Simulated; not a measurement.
The elements of this relaxed trial crystal are hidden behind letters.

```
lattice vectors (Å)
   6.2460    0.0000    0.0000
  -3.1230    5.4092    0.0000
   0.0000    0.0000    5.3012
fractional positions
X 0.5014 0.0028 0.0000
X 0.6663 0.8331 0.5000
X 0.6667 0.3333 0.5000
X 0.1669 0.8331 0.5000
X 0.9972 0.4986 0.0000
X 0.5014 0.4986 0.0000
X 0.1669 0.3337 0.5000
Z 0.0000 0.0000 0.0000
```

Computed with DFT PBE, scalar-relativistic, plane waves, PAW. Plane waves to 420 eV, a 6×6×6 mesh through Γ for the 8-atom cell and 0.10 eV Gaussian smearing; no spin polarisation.

- Space group: P-6m2 (No. 187)
- Conventional cell: a = 6.246 Å, c = 5.301 Å
- Volume per atom: 22.39 Å³
- Density: 2.31 g/cm³
- Formation energy: −0.12 eV/atom
- Gap on the 6×6×6 mesh of the 8-atom cell: 0 eV (a metal)

Energies are uncorrected and count from the elements' standard states at the same level.

**Question.** X is an s-block element of period 3 and Z is a p-block element of period 4. Which elements are they?

**Answer.** X = Mg, Z = Se, so the formula is Mg7Se. Density times volume gives a mean mass of 2.31 × 22.39/1.6605 = 31.1 u per atom, and this set has 31.1 u. Around Mg on a site of symmetry mm2 lie 10 Mg at 3.10–3.21 Å and 2 Se at 3.12 Å; around Mg on a second site of symmetry mm2 lie 10 Mg at 3.12–3.21 Å and 2 Se at 3.21 Å; Se has 12 Mg at 3.12–3.21 Å; 1 more site not described. Other sets within the hints have nearly the same mass, so mass alone doesn't settle it; this one was computed.

A structure relaxed within its symmetry needn't be a true minimum. Another cell of the same search, in Fm-3m, lies 38 meV/atom lower, so this cell isn't the stable form at this level.

Run times: 3 of the runs behind this (PBE cell relaxation; inputs of 8 atoms) needed 11 to 57 s of wall time each, on one thread of Intel Xeon 6975P-C (Granite Rapids). Launch command: `dft run input.yaml --threads 1 --pin off --max-ram 2560MiB --backend cpu --events-out ev --progress --plain --runs-dir out`. The hosts were shared with other jobs. The program was a development build.
